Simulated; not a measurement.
The calculation used an electronic-structure code, DFT PBE, scalar-relativistic, plane waves, PAW. All cells share a 420 eV cutoff and Γ-centred k meshes spaced at most about 0.3 Å⁻¹ (about 0.25 or finer for metals, 2π included). No spin polarisation.

These are static total energies at zero pressure.

Question: Order these relaxed structures of BeTeS3 by energy, lowest first, with the energy over the lowest of them.
A.

Space group Cmmm (No. 65). a = 4.685 Å, b = 8.385 Å, c = 5.256 Å, α = 90.00°, β = 90.00°, γ = 90.00°
| atom | site | symmetry | x | y | z |
| --- | --- | --- | --- | --- | --- |
| Be | 2b | mmm | 0.5000 | 0.0000 | 0.0000 |
| Te | 2a | mmm | 0.0000 | 0.0000 | 0.0000 |
| S | 4j | m2m | 0.5000 | 0.2151 | 0.5000 |
| S | 2d | mmm | 0.0000 | 0.0000 | 0.5000 |

B.

Space group P-6m2 (No. 187). a = 3.569 Å, b = 3.569 Å, c = 11.813 Å, α = 90.00°, β = 90.00°, γ = 120.00°
```
atom  site  symmetry       x       y       z
  Be    1b      -6m2  0.0000  0.0000  0.5000
  Te    1c      -6m2  0.3333  0.6667  0.0000
   S    2i       3m. 0.6667  0.3333  0.8521
   S    1d      -6m2  0.3333  0.6667  0.5000
```

C.

Space group P6/mmm (No. 191). a = 4.908 Å, b = 4.908 Å, c = 12.965 Å, α = 90.00°, β = 90.00°, γ = 120.00°
| atom | site | symmetry | x | y | z |
| --- | --- | --- | --- | --- | --- |
| Be | 2c | -6m2 | 0.3333 | 0.6667 | 0.0000 |
| Te | 2d | -6m2 | 0.3333 | 0.6667 | 0.5000 |
| S | 4h | 3m. | 0.3333 | 0.6667 | 0.8478 |
| S | 1b | 6/mmm | 0.0000 | 0.0000 | 0.5000 |
| S | 1a | 6/mmm | 0.0000 | 0.0000 | 0.0000 |

D.

Space group P4mm (No. 99). a = 4.296 Å, b = 4.296 Å, c = 5.478 Å, α = 90.00°, β = 90.00°, γ = 90.00°
```json
{"atom": "Be", "site": "1b", "symmetry": "4mm", "x": "0.5000", "y": "0.5000", "z": "0.5796"}
{"atom": "Te", "site": "1a", "symmetry": "4mm", "x": "0.0000", "y": "0.0000", "z": "0.9937"}
{"atom": "S", "site": "2c", "symmetry": "2mm.", "x": "0.5000", "y": "0.0000", "z": "0.7234"}
{"atom": "S", "site": "1b", "symmetry": "4mm", "x": "0.5000", "y": "0.5000", "z": "0.2084"}
```

E.

Space group Pm-3m (No. 221). a = 4.404 Å, b = 4.404 Å, c = 4.404 Å, α = 90.00°, β = 90.00°, γ = 90.00°
| atom | site | symmetry | x | y | z |
| --- | --- | --- | --- | --- | --- |
| Be | 1b | m-3m | 0.5000 | 0.5000 | 0.5000 |
| Te | 1a | m-3m | 0.0000 | 0.0000 | 0.0000 |
| S | 3c | 4/mm.m | 0.5000 | 0.0000 | 0.5000 |

Answer: B (0 meV/atom), D (90 meV/atom), E (376 meV/atom), C (575 meV/atom), A (666 meV/atom). Forms: B P-6m2; D P4mm; E cubic perovskite type, Pm-3m; C P6/mmm; A Cmmm. C holds Te–Te nets (shortest 2.83 Å); A holds S–S nets (shortest 2.39 Å) (bonds between like non-metal atoms; other contacts aren't counted). All come from invented guesses.

Weakly bound directions are ill-defined at this level, which has no dispersion term (P-6m2, P4mm, P6/mmm), and this can change margins and order among such cells. These runs have no spin–orbit coupling, which can matter for Te. Cells relaxed within their symmetry can be saddle points. Some types were kept out of the candidates beforehand, so the set may lack a known form.
